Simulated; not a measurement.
CeSiO₄ in the zircon structure

Level of theory: DFT, r²SCAN, scalar-relativistic, no spin polarisation; plane waves to 500 eV with PAW datasets, Γ-centred 4×4×4 mesh, 0.05 eV Gaussian smearing. The datasets are the program's generated set soft_2.

```yaml
crystal:
  lattice:
    - [-3.49710, 3.49710, 3.11773]
    - [3.49710, -3.49710, 3.11773]
    - [3.49710, 3.49710, -3.11773]
  atoms:
    - { symbol: Si, position: [0.50000, 0.50000, 0.00000] }
    - { symbol: Si, position: [0.25000, 0.75000, 0.50000] }
    - { symbol: Ce, position: [0.75000, 0.25000, 0.50000] }
    - { symbol: Ce, position: [0.00000, 0.00000, 0.00000] }
    - { symbol: O, position: [0.15287, 0.33162, 0.82125] }
    - { symbol: O, position: [0.59713, 0.91838, 0.67875] }
    - { symbol: O, position: [0.23962, 0.91838, 0.32125] }
    - { symbol: O, position: [0.51038, 0.33162, 0.17875] }
    - { symbol: O, position: [0.66838, 0.84713, 0.17875] }
    - { symbol: O, position: [0.08162, 0.76038, 0.67875] }
    - { symbol: O, position: [0.08162, 0.40287, 0.32125] }
    - { symbol: O, position: [0.66838, 0.48962, 0.82125] }
```

The start was a prototype's sites filled with these elements; the Crystallography Open Database holds the compound in this structure.

The cell has space group I4_1/amd (read at 0.01 Å). In it the stress is 0.04, 0.04, -0.05, 0.00, 0.00, 0.00 GPa, so the shape isn't fully relaxed, and the largest force component 0.003 eV/Å. Each change below starts from this cell, without further relaxation. Stress is in GPa, positive in compression, in the order xx, yy, zz, yz, xz, xy; energies are counted from the cell above.

Q: What happens when atom 5 (O) is moved by 0.02 Å along x?

A: The energy changes by 0.9 meV per cell, and the force on it along the shift is -0.090 eV/Å (−F/u = 4.51 eV/Å²). Stress: 0.04, 0.04, -0.05, 0.00, 0.05, 0.04.
| atom | Fx (eV/Å) | Fy | Fz |
| --- | --- | --- | --- |
| Si1 | 0.056 | -0.002 | -0.002 |
| Si2 | -0.010 | 0.000 | 0.000 |
| Ce3 | -0.007 | 0.001 | 0.000 |
| Ce4 | 0.019 | 0.000 | 0.000 |
| O5 | -0.090 | 0.000 | 0.004 |
| O6 | -0.003 | 0.002 | -0.003 |
| O7 | 0.008 | -0.002 | -0.003 |
| O8 | -0.017 | 0.001 | 0.003 |
| O9 | 0.011 | 0.020 | 0.029 |
| O10 | 0.014 | -0.014 | 0.017 |
| O11 | 0.011 | 0.014 | -0.012 |
| O12 | 0.008 | -0.020 | -0.034 |

Q: What stress follows from an engineering strain of -1 % in xz, atoms carried along?

A: 0.07, 0.04, -0.04, 0.00, 1.22, 0.00 GPa; the energy changes by 5.8 meV per cell.
| atom | Fx (eV/Å) | Fy | Fz |
| --- | --- | --- | --- |
| Si1 | -0.240 | 0.000 | -0.008 |
| Si2 | 0.240 | 0.000 | 0.008 |
| Ce3 | -0.011 | 0.000 | -0.001 |
| Ce4 | 0.011 | 0.000 | 0.001 |
| O5 | -0.022 | -0.002 | 0.003 |
| O6 | 0.022 | 0.002 | -0.003 |
| O7 | 0.022 | -0.002 | -0.003 |
| O8 | -0.022 | 0.002 | 0.003 |
| O9 | 0.134 | 0.000 | 0.131 |
| O10 | -0.123 | 0.000 | 0.130 |
| O11 | -0.134 | 0.000 | -0.131 |
| O12 | 0.123 | 0.000 | -0.130 |
The change of the stress over the strain gives a clamped-atom stiffness of about 122 GPa for this component.
In a harmonic crystal the energy would rise by V(½Cε² − σ₀ε), with σ₀ the stress of the unstrained cell, = 5.8 meV, which matches.

Q: All atoms and the cell are disturbed at random:
```
CELL_PARAMETERS angstrom
-3.47852 3.53314 3.18752
3.44662 -3.53440 3.15316
3.46931 3.52519 -3.18894
ATOMIC_POSITIONS crystal
Si 0.49769 0.49546 0.00353
Si 0.23230 0.72029 0.48288
Ce 0.76083 0.26181 0.49492
Ce 0.98105 0.99539 0.00256
O 0.15468 0.34784 0.82847
O 0.59678 0.90618 0.66825
O 0.24189 0.92910 0.31121
O 0.51633 0.34004 0.18186
O 0.66425 0.84062 0.19436
O 0.08031 0.76882 0.68021
O 0.08921 0.40269 0.31354
O 0.68467 0.49177 0.83822
```
Give the energy change, the stress and the forces.

A: 1241.8 meV per cell; stress 6.15, -9.26, -3.47, -0.84, 6.08, 0.69 GPa. The gap on the mesh goes from 1.85 eV to 1.62 eV.
| atom | Fx (eV/Å) | Fy | Fz |
| --- | --- | --- | --- |
| Si1 | -0.452 | -0.728 | 0.372 |
| Si2 | 5.873 | -0.364 | 7.168 |
| Ce3 | 0.858 | 0.070 | -2.237 |
| Ce4 | -1.876 | 0.297 | 0.290 |
| O5 | -0.439 | 0.346 | 0.215 |
| O6 | 0.231 | -1.229 | -1.320 |
| O7 | -0.110 | 1.908 | -1.806 |
| O8 | -0.202 | 0.749 | -0.838 |
| O9 | 0.204 | -0.339 | 1.105 |
| O10 | -1.823 | -0.037 | 0.523 |
| O11 | -2.629 | -0.131 | -3.007 |
| O12 | 0.365 | -0.542 | -0.468 |

Scalar-relativistic only: spin–orbit splittings of the heavy atoms' levels are missing.

Timing: 4 timed runs behind this (r2SCAN single point; inputs of 12 atoms) took 21 to 45 s of wall time each, on 4 threads of Arm Neoverse V1. Launch command: `dft run input.yaml --threads 4 --pin off --max-ram 8192MiB --backend cpu --events-out ev --progress --plain --runs-dir out`. The hosts were shared, and the program was a development build.
